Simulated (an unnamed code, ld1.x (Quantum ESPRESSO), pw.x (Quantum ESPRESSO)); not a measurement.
## From atom to crystal: TM potential for chromium

Cr (Z = 24), norm-conserving Troullier–Martins (Kleinman–Bylander form), made with ld1.x (Quantum ESPRESSO) 7.5 (LDA (PW92), scalar-relativistic). Core [Ar], reference 3d5 4s1 4p0. Waves: 4p (bound, empty): rc 4.05 bohr; 3d (bound): rc 1.30 bohr; 4s (bound): rc 2.80 bohr. Local part: the s channel. Core correction: Bessel-smoothed model core inside 1.25 bohr.

Crystal test: fcc Cr in pw.x 7.5, no spin, 16³ k-points, Fermi–Dirac smearing 0.01 Ry, cutoffs 170/680 Ry. The reference is all-electron LAPW (unnamed code) with the same functional, mesh and smearing; V0 and B0 come from Birch–Murnaghan fits to the pressures at five volumes. Errors are pseudo minus all-electron; Δ is the rms difference of the E(V) curves that follow from these fits, minima aligned, over ±6 % about the mean V0. Mesh and smearing are coarse, so the numbers serve the comparison and aren't converged zero-temperature values; the lattice is a test structure that the element need not adopt. Spin polarisation and strong correlation are left out, which matters for this element.

All-electron: a0 = 3.548 Å (V0 = 11.17 Å³/atom), B0 = 272.9 GPa.

How far does the potential miss the all-electron equation of state?

mean pressure error (GPa): +16.39. The pressure does not cross zero within the volumes sampled, so no fit is given. The largest radius (4.05 bohr) exceeds half the bond length (2.37 bohr), so the spheres overlap, which is one possible source of error among others. This is a poor potential for the solid. Atomic configuration tests: 4 of 9 tests not solved or not reliable.

```csv
V (Å³/atom),P all-electron (GPa),P pseudo (GPa)
10.641,14.48,33.85
10.921,6.33,24.05
11.201,-0.86,15.38
11.481,-7.19,7.72
11.761,-12.76,0.95
```

At the middle volume, how do free energy and pressure move when the wave cutoff is lowered (ecutrho kept at four times it)?

| cutoff (Ry) | shift of F (meV/atom) | shift of P (GPa) |
| --- | --- | --- |
| 76 | +4527.8 | -274.55 |
| 102 | +340.2 | -38.42 |
| 136 | +2.2 | -0.14 |

The run at the middle volume (145 k-points, 7 iterations) took about 60 s on one core of a shared host (Neoverse-N1, 64 threads, 498 GiB, load 28).
